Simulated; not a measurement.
The elements of this relaxed trial crystal are hidden behind letters.

```
lattice vectors (Å)
   7.3298    0.0000    0.0000
   0.0000    4.2008    0.0000
  -2.4292    0.0000    7.0792
fractional positions
X 0.5034 0.0000 0.0060
X 0.0046 0.0000 0.5105
X 0.5082 0.5000 0.5231
Z 0.0058 0.5000 0.0341
Q 0.7589 0.5000 0.2275
Q 0.2239 0.0000 0.2207
Q 0.7462 0.0000 0.7413
Q 0.2490 0.5000 0.7369
```

Method: DFT PBE, scalar-relativistic, plane waves, PAW. Settings of the last relaxation (8-atom cell): 420 eV, 6×10×6 k points, Gaussian smearing of 0.10 eV, no spin polarisation.

| Item | Value |
| --- | --- |
| Space group | Pm (No. 6) |
| Conventional cell | a = 7.330 Å, b = 4.201 Å, c = 7.484 Å, β = 108.9° |
| Volume per atom | 27.25 Å³ |
| Density | 5.67 g/cm³ |
| Energy over the elements | −0.37 eV/atom |
| Gap on the 6×10×6 mesh of the 8-atom cell | 0 eV (the bands meet within 0.015 eV) |

Energies are uncorrected and count from the elements' standard states at the same level.

Q: X is a p-block element of period 5, Z is a p-block element of period 4 and Q is a p-block element of period 4. Which elements are they?

A: X = Sn, Z = Ge, Q = Se, so the formula is Sn3GeSe4. Density times volume gives a mean mass of 5.67 × 27.25/1.6605 = 93.0 u per atom, and this set has 93.1 u. Sn on its first site has 6 Se at 2.94–3.08 Å; Ge has 3 Se at 2.66–2.73 Å and 3 Se at 3.18–3.27 Å; around Se on its first site lie 1 Ge at 2.66 Å, 4 Sn at 2.94–3.11 Å and 1 Sn at 3.30 Å; 5 more sites not described. Other sets within the hints have nearly the same mass, so mass alone doesn't settle it; this one was computed.

The zero gap may come from the functional, which often closes small gaps. This cell was reached by moving the atoms of another relaxed cell at random and relaxing again, last within the group found; it had no such test of its own.

Wall times with 8 atoms in the input, where recorded: PBE single point, 19 s; PBE cell relaxation, 6 min. They ran on one thread of Intel Xeon 6975P-C (Granite Rapids). Launch command: `dft run input.yaml --threads 1 --pin off --max-ram 2560MiB --backend cpu --events-out ev --progress --plain --runs-dir out`. This isn't a like-for-like benchmark. The hosts were shared, and the program was a development build.
